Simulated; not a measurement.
All numbers below come from an electronic-structure code, DFT PBE, scalar-relativistic, plane waves, PAW. Settings: cutoff 420 eV, Γ-centred meshes spaced at most about 0.3 Å⁻¹, and about 0.25 Å⁻¹ or finer for metals (2π included), Gaussian smearing. No spin polarisation.

Each guess is relaxed in cell and atoms at zero pressure, on a coarse mesh first where it starts far from rest and then on a converged one. The steps can't lower the symmetry of the start, but it can rise. Energies are static (0 K, no zero-point motion).

Two unrelaxed guesses for BaZn2H6:

Guess 1.

```
Ba Zn H
1.0
     6.39730    0.00000    0.00000
     0.00000    6.39730    0.00000
     0.00000    0.00000    4.52357
Ba Zn H
1 2 6
Direct
  0.50000 0.50000 0.50000
  0.00000 0.50000 0.00000
  0.50000 0.00000 0.00000
  0.00000 0.50000 0.50000
  0.50000 0.00000 0.50000
  0.25000 0.75000 0.00000
  0.75000 0.25000 0.00000
  0.25000 0.25000 0.00000
  0.75000 0.75000 0.00000
```

Guess 2.

```
Ba Zn H
1.0
     0.00000    4.64959    4.64959
     4.64959    0.00000    4.64959
     4.64959    4.64959    0.00000
Ba Zn H
1 2 6
Direct
  0.50000 0.50000 0.50000
  0.25000 0.25000 0.25000
  0.75000 0.75000 0.75000
  0.15914 0.84086 0.84086
  0.84086 0.15914 0.15914
  0.84086 0.15914 0.84086
  0.15914 0.84086 0.15914
  0.84086 0.84086 0.15914
  0.15914 0.15914 0.84086
```

Problem. Where do they end, and which end is lower?

Solution. Guess 1 ends lower, by 0.75 eV/atom. Guess 1: P4/mmm at 20.6 Å³/atom → P4/mmm at 12.4 Å³/atom; Guess 2: Fm-3m at 22.3 Å³/atom → Fm-3m at 12.8 Å³/atom. Counting H atoms around Ba and Zn (those within 1.25 times the shortest such distance or 1.15 times the sum of covalent radii; the shortest distance is added where it is long for a bond), the end of guess 1 has Ba 12, Zn 6 and the end of guess 2 has Ba 6, Zn 12 from 2.9 Å. End of guess 1. Conventional cell: a = 5.310 Å, c = 3.944 Å. Around Ba lie 12 H at 2.66–2.67 Å and 8 Zn at 3.31 Å; Zn has 6 H at 1.88–1.97 Å and 4 Ba at 3.31 Å; H on a site of symmetry mmm is surrounded by 2 Zn at 1.97 Å and 2 Ba at 2.66 Å; 1 more site not described. End of guess 2. Conventional cell: a = 7.719 Å. Around Ba lie 6 H at 2.91 Å and 8 Zn at 3.34 Å; around Zn lie 12 H at 2.90 Å and 4 Ba at 3.34 Å; H is surrounded by 4 H at 1.34 Å, 1 H at 1.89 Å, 4 Zn at 2.90 Å and 1 Ba at 2.91 Å.

Ends held by symmetry can be saddle points. With hydrogen, zero-point motion can shift such differences by 10 meV/atom or more.
